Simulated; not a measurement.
# Two states of LaAl₂BRu₂

```yaml
crystal:
  lattice:
    - [4.24717, 0.03088, 0.07702]
    - [0.03088, 4.17778, 0.09804]
    - [0.10356, 0.13182, 5.72879]
  atoms:
    - { symbol: La, position: [0.02809, 0.99322, 0.46997] }
    - { symbol: B, position: [0.95914, 0.97250, 0.02756] }
    - { symbol: Al, position: [0.48956, 0.49389, 0.23346] }
    - { symbol: Ru, position: [0.49447, 0.44620, 0.73586] }
    - { symbol: Ru, position: [0.00028, 0.48036, 0.01566] }
    - { symbol: Al, position: [0.40673, 0.99177, 0.00705] }
```

The numbers come from plane-wave PAW DFT: r2SCAN, 500 eV, 4×4×3 (shifted by 0, 0.5, 0.5 steps) k points, gaussian occupations (width 0.0294 eV). Nothing was relaxed.

State A: Ru4 down (collinear spin). State B: no moments (collinear spin).

Problem. Which state is lower, and how do they differ?

Solution. State A is lower by 1.1 meV an atom at zero smearing. So small a gap isn't resolved on this mesh where a state is a metal.

```tsv
state	free energy (meV/atom)	largest moment in a small sphere (μB)	net moment (μB/cell)	gap on mesh (eV)	pressure (GPa)	largest force (eV/Å)
A	0.0	0.94	1.27	metal	6.8	4.16
B	1.1	0.12	0.15	metal	5.8	4.23
```

Origin: a cell with a point defect, so it need not be a known compound. Caveats: the k mesh is coarse if the cell is a metal; atoms or cell far from equilibrium.

Time and hardware: of two timed runs behind this (inputs of 6 atoms), the shorter took 2.1 min of wall time and the longer 2.9 min, on one thread (processor not recorded). The program was a development build.
